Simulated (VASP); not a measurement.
Runs of VASP 6.6.1 on GaF. The structure is tetragonal, space group P4/mmm (No. 123). The conventional cell has a = 2.888 Å, b = 2.888 Å, c = 3.916 Å, α = 90.00°, β = 90.00°, γ = 90.00°. Around Ga (site symmetry 4/mmm) lie 8 F at 2.83 Å and 4 Ga at 2.89 Å. F (site symmetry 4/mmm) has 8 Ga at 2.83 Å and 4 F at 2.89 Å as nearest neighbours. The cell was built by a generator and needn't be a form met in nature.

| task | level | cell | cutoff (eV) | smearing | gap on the mesh (eV) | pressure (GPa) | relaxed volume (Å³/atom) |
| --- | --- | --- | --- | --- | --- | --- | --- |
| relaxation of the atoms | PBEsol | atoms relaxed | 520 | gaussian 0.05 eV | 0.29 | -7.4 | - |
| relaxation of cell and atoms | RPBE+D4 | relaxed | 600 | fermi-dirac 0.05 eV | 1.73 | 0.0 | 17.32 |
| relaxation of cell and atoms | PBE | relaxed | 600 | gaussian 0.05 eV | (b) | -0.2 | 15.84 |
| single point | PBE | as given | 520 | fermi-dirac 0.05 eV | 0.32 | -3.9 | - |
| electrostatic potential | MS2 | as given | 520 | fermi-dirac 0.02 eV | 0.25 | -6.7 | - |
| relaxation of cell and atoms | RPBE+D3 | relaxed | 600 | fermi-dirac 0.05 eV | 2.04 | 0.0 | 19.05 |
| relaxation of cell and atoms | RPBE | relaxed | 600 | fermi-dirac 0.05 eV | (a) | 0.0 | 16.89 |
| relaxation of cell and atoms | RPBE+D3(BJ) | relaxed | 600 | fermi-dirac 0.05 eV | 0.77 | 0.0 | 13.87 |

Alike in all rows: potentials or basis VASP PAW PBE potentials, release 64 (Ga_d, F); no spin polarisation; k mesh 9 × 9 × 7.

Question: Fill in the values left out.

Answer: (a) 1.60; (b) 1.31.

Caveats: an odd mesh through Γ misses points on the zone boundary, where band edges often lie; the PAW data sets were made with another functional, which shifts forces and pressure a little (some runs); the volume moved by over 15 % at a fixed basis, so the end points are rough (some runs).

A k mesh can miss the band edges, and the runs leave out spin-orbit coupling on Ga.

Not every run made on this cell is shown here.

Cost: 8 timed runs behind this (inputs of 2 atoms) needed 16 s to 1.9 min of wall time each (median 76 s), on one MPI rank of AMD EPYC 9R45 (Zen 5) or Intel Xeon 6975P-C (Granite Rapids). Of these: PBEsol relaxation, 16 s; PBE single point, 17 s; RPBE cell relaxation, 72 s; RPBE+D3(BJ) cell relaxation, 86 s; RPBE+D3 cell relaxation, 1.8 min; RPBE+D4 cell relaxation, 1.9 min. Launch command: `mpirun -np 1 vasp_std > vasp.out`. The times give a sense of scale, and aren't a controlled comparison. The hosts were shared, so the times are rough.
